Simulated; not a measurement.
Level of theory: DFT PBE, scalar-relativistic, plane waves, PAW. All cells share a 420 eV cutoff and Γ-centred k meshes spaced at most about 0.3 Å⁻¹ (about 0.25 or finer for metals, 2π included). No spin polarisation.

Temperature and zero-point effects are left out.

Compare these two cells of ScSiS3, each relaxed at this level.

A.

```yaml
crystal:
  lattice:
    - [4.34890, 0.00000, 0.00000]
    - [0.00000, 4.34890, 0.00000]
    - [0.00000, 0.00000, 5.61472]
  atoms:
    - { symbol: Sc, position: [0.50000, 0.50000, 0.15753] }
    - { symbol: Si, position: [0.00000, 0.00000, 0.54571] }
    - { symbol: S, position: [0.00000, 0.50000, 0.40473] }
    - { symbol: S, position: [0.00000, 0.00000, 0.92583] }
    - { symbol: S, position: [0.50000, 0.00000, 0.40473] }
```

B.

```yaml
crystal:
  lattice:
    - [4.52188, 0.00000, 0.00000]
    - [0.00000, 4.52188, 0.00000]
    - [0.00000, 0.00000, 4.52188]
  atoms:
    - { symbol: Sc, position: [0.50000, 0.50000, 0.50000] }
    - { symbol: Si, position: [0.00000, 0.00000, 0.00000] }
    - { symbol: S, position: [0.00000, 0.00000, 0.50000] }
    - { symbol: S, position: [0.00000, 0.50000, 0.00000] }
    - { symbol: S, position: [0.50000, 0.00000, 0.00000] }
```

Task: Which would you expect to be lower, and how large is the difference?

Result: A is lower, by 0.39 eV/atom. A has space group P4mm (No. 99), 21.2 Å³/atom and no gap on its mesh; B has the cubic perovskite type, space group Pm-3m (No. 221), 18.5 Å³/atom and no gap. Counting S atoms around Sc and Si (those within 1.25 times the shortest such distance or 1.15 times the sum of covalent radii, 1.27 where that leaves under three), A has Sc 4, Si 5 and B has Sc 12, Si 6. The lower one is the more open, so pressure narrows the difference. In A, Sc has 4 S at 2.58 Å; Si has 1 S at 2.13 Å and 4 S at 2.31 Å; around S on a site of symmetry 2mm lie 2 Si at 2.31 Å and 2 Sc at 2.58 Å; 1 more site not described. In B, Sc is surrounded by 12 S at 3.20 Å; around Si lie 6 S at 2.26 Å; S is surrounded by 2 Si at 2.26 Å, 4 Sc at 3.20 Å and 8 S at 3.20 Å. Both come from invented guesses.

In P4mm, Pm-3m an odd number of electrons in the primitive cell allows no gap without spin; a larger cell or a magnetic state could open one. A magnetic state wasn't ruled out in cells without spin, among them P4mm, Pm-3m. Cells relaxed within their symmetry can be saddle points.
